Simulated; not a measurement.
Input, command and steps of a relaxation.

```yaml
crystal:
  lattice:
    - [-3.90177434, 3.90177434, -3.90177434]
    - [3.90177434, 3.90177434, 3.90177434]
    - [3.90177434, -3.90177434, -3.90177434]
  atoms:
    - { symbol: Cu, position: [0.7466232454, 0.4976688095, 0.7465837334] }
    - { symbol: Cu, position: [0.502083389, 0.2497822568, 0.249539022] }
    - { symbol: Cu, position: [0.7530313483, 0.7512193139, 0.503939273] }
    - { symbol: Cu, position: [0.2532780652, 0.5002318539, 0.250090864] }
    - { symbol: Pd, position: [0.2536747183, 0.2503357606, 0.5026754412] }
    - { symbol: Pd, position: [0.5027802445, 0.7488015098, 0.7516878022] }
    - { symbol: Pd, position: [0.9989000954, 0.5037124236, 0.4945438733] }
    - { symbol: Pd, position: [0.9988937152, 0.0015499723, 0.005754231] }
    - { symbol: Ag, position: [0.2525304997, 0.005372235, 0.7515200245] }
    - { symbol: Ag, position: [0.998720399, 0.2439616936, 0.7488693624] }
    - { symbol: Ag, position: [0.4945152218, 0.9966861498, 0.4957519606] }
    - { symbol: Ag, position: [0.7562014336, 0.2557302946, 0.0071479478] }
    - { symbol: Os, position: [0.7585887388, 0.0039866971, 0.2536327212] }
    - { symbol: Os, position: [0.9997520916, 0.7469996461, 0.2462271925] }
    - { symbol: Os, position: [0.5066630349, 0.5027382824, 0.0024768691] }
    - { symbol: Os, position: [0.2525489313, 0.7484040533, 0.9994994766] }
  symmetry: { detect: false }
basis:
  ecutwfc: 420
kpoints:
  mp_grid: { grid: [3, 3, 3], shift: [0.0, 0.0, 0.0] }
hamiltonian:
  xc: pbe
scf:
  occupations: { method: gaussian, width: 0.1 }
  lower_state_search: "off"
output:
  forces: true
  stress: true
  eigenvalues: true
relax:
  adjacent_minimum: "off"
  f_tol: 0.04
  max_steps: 50
  cell: { stress_tol: 0.3 }
```

```bash
dft run input.yaml --threads 4 --pin off --max-ram 9216MiB --backend cpu --events-out ev --progress --plain --runs-dir out
```

The calculation used DFT PBE, scalar-relativistic, plane waves, PAW.

Of 7 frames 6 are shown, positions in Å and forces in eV/Å; the SCF threshold varies from step to step. Steps run on the plane waves of an earlier cell, with a Pulay correction in the pressure. The basis is chosen afresh for the last frame, the zero of the energies, and at times for earlier ones too; energy and pressure can step there, also at an unchanged geometry. Where two frames share a geometry here, they differ by under 2 meV/atom and 0.3 GPa. The mark taken_back stands on steps that the optimiser undid.

```xyz
16
Lattice="-3.9018 3.9018 -3.9018 3.9018 3.9018 3.9018 3.9018 -3.9018 -3.9018" Properties=species:S:1:pos:R:3:forces:R:3 pbc="T T T" step=1 free_energy_over_end_meV_per_atom=58.38 pressure_GPa=-1.79
Cu    1.9416    1.9419   -3.8844    0.2558    0.2867   -0.1110
Cu   -0.0108    1.9600   -1.9581    0.1679    0.0657    0.2203
Cu    1.9592    3.9030   -1.9733   -0.4642   -0.2002    0.2415
Cu    1.9394    1.9642   -0.0122   -0.2371    0.3939   -0.0913
Pd    1.9483    0.0052   -1.9744    0.1679    0.3055    0.1041
Pd    3.8928    1.9505   -1.9730   -0.1740   -0.2825   -0.2510
Pd   -0.0025    3.9333   -3.8617    0.4087   -0.4137   -0.0975
Pd   -3.8690    3.8811   -3.9139   -0.4949    0.0553   -0.7469
Ag    1.9679   -1.9260   -3.8966   -0.0227   -0.6466   -0.2463
Ag   -0.0230    1.9267   -5.8668    0.4140    0.1749    0.3381
Ag    3.8937    3.8840    0.0250   -0.3832    0.4942   -0.3570
Ag   -1.9248    3.9204   -1.9806   -0.1731   -0.0697    0.0005
Os   -1.9547    1.9858   -3.9339   -1.9370   -1.8722    0.1267
Os   -0.0255    5.8547   -1.9469   -0.2022    0.2679    2.2631
Os   -0.0056    3.9288   -0.0250    2.1820    1.9214    0.0414
Os    5.8345    0.0057   -1.9651    0.4921   -0.4807   -1.4348
16
Lattice="-3.8792 3.8685 -3.8806 3.8881 3.8797 3.8829 3.8901 -3.8708 -3.8939" Properties=species:S:1:pos:R:3:forces:R:3 pbc="T T T" step=2 free_energy_over_end_meV_per_atom=13.64 pressure_GPa=4.08
Cu    1.9594    1.9529   -3.8759    0.0153    0.1263    0.1026
Cu    0.0020    1.9567   -1.9371    0.2143    0.0682    0.1339
Cu    1.9314    3.8635   -1.9594   -0.1488   -0.2708   -0.1636
Cu    1.9291    1.9702   -0.0185   -0.1271    0.0054   -0.1803
Pd    1.9621    0.0195   -1.9657   -0.0888    0.0611    0.0605
Pd    3.8689    1.9249   -1.9768   -0.3526    0.3064    0.5074
Pd    0.0256    3.8667   -3.8477    0.1895   -0.1382    0.1480
Pd   -3.8904    3.8653   -3.9395    0.0044    0.3310    0.2015
Ag    1.9689   -1.9485   -3.8999   -0.1475   -0.0857    0.0311
Ag    0.0081    1.9282   -5.8195   -0.0316    0.1347    0.0439
Ag    3.8690    3.8922   -0.0080    0.4152   -0.0005   -0.2520
Ag   -1.9207    3.8782   -1.9705    0.0893   -0.1339   -0.0312
Os   -2.0784    1.8430   -3.9012    1.2740    1.2192   -0.2141
Os   -0.0360    5.8357   -1.7939   -0.1657    0.2235   -0.7340
Os    0.1470    4.0263   -0.0150   -1.2421   -1.6367   -0.0861
Os    5.8643   -0.0268   -2.0765    0.1022   -0.2099    0.4323
16
Lattice="-3.8907 3.7991 -3.8758 4.1205 4.0046 3.8514 3.9013 -3.7748 -3.8621" Properties=species:S:1:pos:R:3:forces:R:3 pbc="T T T" step=3 free_energy_over_end_meV_per_atom=19.71 pressure_GPa=-2.10 taken_back
Cu    2.1231    1.9999   -3.8882    0.1081   -0.0033    0.0263
Cu    0.1069    2.0857   -1.7775    0.0010   -0.6667   -0.4530
Cu    2.1425    3.9711   -1.9622    0.0076   -0.1417   -0.0572
Cu    2.0575    2.0484   -0.0541    0.1841   -0.1296    0.0846
Pd    2.0020    0.1352   -1.9019    0.0349   -0.3181    0.0570
Pd    3.9557    2.0411   -1.9492    0.3397   -0.1328    0.0543
Pd    0.2650    3.8360   -3.7739   -0.4535    0.2692   -0.2417
Pd   -3.9413    3.7882   -3.9271   -0.0008    0.1024   -0.0440
Ag    1.9128   -1.9064   -3.8665   -0.1163    0.1372   -0.0485
Ag    0.0617    1.9929   -5.8290   -0.0989    0.2284    0.1465
Ag    4.1607    4.1251    0.0039    0.0285    0.0184   -0.0763
Ag   -1.9006    3.8328   -2.0454    0.3050   -0.0641    0.1009
Os   -2.1363    1.8015   -3.9420   -0.3407   -0.3386    0.0918
Os    0.0747    5.8807   -1.8534    0.2666   -0.1087   -0.1022
Os    0.2794    3.9430   -0.1016   -0.0517    1.2830    0.5221
Os    6.0388    0.1254   -2.0867   -0.2138   -0.1350   -0.0607
16
Lattice="-3.9022 3.8335 -3.8610 3.9874 3.9507 3.8931 3.9165 -3.8655 -3.9074" Properties=species:S:1:pos:R:3:forces:R:3 pbc="T T T" step=4 free_energy_over_end_meV_per_atom=1.02 pressure_GPa=-0.91
Cu    2.0476    1.9664   -3.8716    0.0102    0.0836    0.0422
Cu    0.0505    1.9534   -1.8858    0.0091    0.0680    0.0306
Cu    1.9910    3.8797   -1.9420   -0.0907   -0.1059    0.0453
Cu    1.9794    2.0003   -0.0292   -0.0589    0.0550   -0.0388
Pd    1.9825    0.0441   -1.9376    0.0113   -0.0199   -0.0482
Pd    3.9205    1.9679   -1.9341   -0.0078    0.0060   -0.0540
Pd    0.1063    3.8399   -3.8070   -0.0103   -0.0623   -0.0037
Pd   -3.9263    3.8442   -3.9097    0.0195    0.0196    0.0608
Ag    1.9453   -1.9688   -3.9045    0.0213    0.0204    0.0744
Ag    0.0249    1.9434   -5.8129   -0.0119   -0.0238   -0.0256
Ag    4.0113    3.9934   -0.0090    0.0163   -0.0002   -0.0152
Ag   -1.8941    3.8534   -1.9780   -0.0239   -0.0012   -0.0265
Os   -2.0937    1.8386   -3.9105   -0.1297   -0.1677   -0.0210
Os    0.0085    5.8716   -1.8092    0.0108    0.0278    0.0277
Os    0.1513    4.0075   -0.0042    0.1641    0.0676    0.0005
Os    5.9558   -0.0036   -2.0872    0.0706    0.0331   -0.0484
16
Lattice="-3.8965 3.8201 -3.8658 3.9623 3.9067 3.8865 3.9228 -3.8408 -3.9128" Properties=species:S:1:pos:R:3:forces:R:3 pbc="T T T" step=5 free_energy_over_end_meV_per_atom=0.18 pressure_GPa=0.61
Cu    2.0547    1.9848   -3.8768   -0.0204   -0.0343   -0.0169
Cu    0.0455    1.9526   -1.8762   -0.0403   -0.0097   -0.0189
Cu    1.9528    3.8026   -1.9508    0.0030    0.0474    0.0236
Cu    1.9664    1.9870   -0.0462    0.0028   -0.0004    0.0370
Pd    1.9756    0.0478   -1.9526    0.0470   -0.0200   -0.0104
Pd    3.9148    1.9477   -1.9485    0.0357   -0.0114   -0.0091
Pd    0.0833    3.8051   -3.8199   -0.0007    0.0035   -0.0333
Pd   -3.9059    3.8415   -3.9098   -0.0107   -0.0146    0.0041
Ag    1.9458   -1.9626   -3.8880   -0.0094    0.0075   -0.0447
Ag    0.0266    1.9305   -5.8303    0.0124    0.0664    0.0218
Ag    4.0008    3.9639   -0.0294   -0.0027   -0.0353    0.0336
Ag   -1.9002    3.8336   -1.9802    0.0242   -0.0144    0.0318
Os   -2.0851    1.8295   -3.9218    0.0296    0.0053   -0.0020
Os    0.0019    5.8322   -1.8202   -0.0512    0.0054   -0.0545
Os    0.1443    3.9705   -0.0102   -0.0189   -0.0031    0.0259
Os    5.9650   -0.0053   -2.1032   -0.0002    0.0078    0.0119
16
Lattice="-3.9006 3.8235 -3.8754 3.9652 3.9117 3.8989 3.9223 -3.8470 -3.9207" Properties=species:S:1:pos:R:3:forces:R:3 pbc="T T T" step=7 free_energy_over_end_meV_per_atom=0.00 pressure_GPa=-0.03
Cu    2.0475    1.9791   -3.8834    0.0026   -0.0023   -0.0036
Cu    0.0421    1.9510   -1.8865   -0.0079   -0.0049    0.0033
Cu    1.9501    3.8151   -1.9487   -0.0032    0.0069   -0.0018
Cu    1.9628    1.9896   -0.0376    0.0076   -0.0022   -0.0029
Pd    1.9799    0.0430   -1.9568    0.0007    0.0048   -0.0068
Pd    3.9173    1.9499   -1.9526   -0.0058   -0.0045   -0.0005
Pd    0.0818    3.8111   -3.8311    0.0003    0.0083   -0.0023
Pd   -3.9094    3.8426   -3.9189   -0.0079    0.0005   -0.0064
Ag    1.9477   -1.9665   -3.9014    0.0006    0.0016    0.0108
Ag    0.0270    1.9338   -5.8385   -0.0031   -0.0066    0.0023
Ag    4.0006    3.9589   -0.0236   -0.0019    0.0057   -0.0031
Ag   -1.8982    3.8338   -1.9824   -0.0066   -0.0054   -0.0008
Os   -2.0879    1.8301   -3.9346    0.0065   -0.0020   -0.0022
Os   -0.0064    5.8395   -1.8226    0.0055    0.0075    0.0042
Os    0.1420    3.9785   -0.0054   -0.0030   -0.0042    0.0048
Os    5.9649   -0.0026   -2.1040    0.0158   -0.0032    0.0050
```

It took 44 s on 4 threads of AMD EPYC 9R45 96-Core Processor (Zen 5), with other jobs on the host, peak memory 1.5 GiB.

The k mesh is coarse. Spin–orbit coupling is left out, which can shift energies with elements as heavy as these.